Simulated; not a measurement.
The calculation used DFT PBE, scalar-relativistic, plane waves, PAW. Settings: cutoff 420 eV, Γ-centred meshes spaced at most about 0.3 Å⁻¹ (2π included), Gaussian smearing. No spin polarisation.

These are static total energies at zero pressure.

Two relaxed structures of InCoC6N6:

1.

```xyz
14
Lattice="0.0000 5.3618 5.3618 5.3618 0.0000 5.3618 5.3618 5.3618 0.0000" Properties=species:S:1:pos:R:3 pbc="T T T"
In    0.0000    0.0000    0.0000
Co    5.3618    5.3618    5.3618
C     2.3241    5.3618    5.3618
C     5.3618    2.3241    5.3618
C     5.3618    5.3618    2.3241
C     8.3994    5.3618    5.3618
C     5.3618    8.3994    5.3618
C     5.3618    5.3618    8.3994
N     3.4863    5.3618    5.3618
N     5.3618    3.4863    5.3618
N     5.3618    5.3618    3.4863
N     7.2372    5.3618    5.3618
N     5.3618    7.2372    5.3618
N     5.3618    5.3618    7.2372
```

2.

```xyz
14
Lattice="0.0000 5.2519 5.2519 5.2519 0.0000 5.2519 5.2519 5.2519 0.0000" Properties=species:S:1:pos:R:3 pbc="T T T"
In    5.2519    5.2519    5.2519
Co    0.0000    0.0000    0.0000
C     1.8708    5.2519    5.2519
C     5.2519    1.8708    5.2519
C     5.2519    5.2519    1.8708
C     8.6329    5.2519    5.2519
C     5.2519    8.6329    5.2519
C     5.2519    5.2519    8.6329
N     3.0345    5.2519    5.2519
N     5.2519    3.0345    5.2519
N     5.2519    5.2519    3.0345
N     7.4692    5.2519    5.2519
N     5.2519    7.4692    5.2519
N     5.2519    5.2519    7.4692
```

Question: Which placement of the atoms is lower in energy, and by how much?

Answer: Cell 2 is lower, by 226 meV/atom. The two share one framework of sites and differ in which element sits where. Cell 1 has space group Fm-3m (No. 225), 22.0 Å³/atom and a gap of 2.68 eV on its mesh; cell 2 has space group Fm-3m (No. 225), 20.7 Å³/atom and a gap of 4.08 eV. The shortest distance is 1.16 Å (C–N) in cell 1 and 1.16 Å (C–N) in cell 2. The denser one is the lower, and pressure would at first widen the difference. Even the lower one lies +0.26 eV/atom against the reference forms of the elements (uncorrected), so neither is stable at this level. In cell 1, In is surrounded by 6 C at 2.32 Å; Co is surrounded by 6 N at 1.88 Å; around C lie 1 N at 1.16 Å and 1 In at 2.32 Å; around N lie 1 C at 1.16 Å and 1 Co at 1.88 Å. In cell 2, around In lie 6 N at 2.22 Å; around Co lie 6 C at 1.87 Å; around C lie 1 N at 1.16 Å and 1 Co at 1.87 Å; N has 1 C at 1.16 Å and 1 In at 2.22 Å. Both come from invented guesses. Shaken at random and relaxed again, cell 2 came back.

Kohn–Sham gaps at this level usually fall short of measured ones. Cells without such a test can be saddle points.
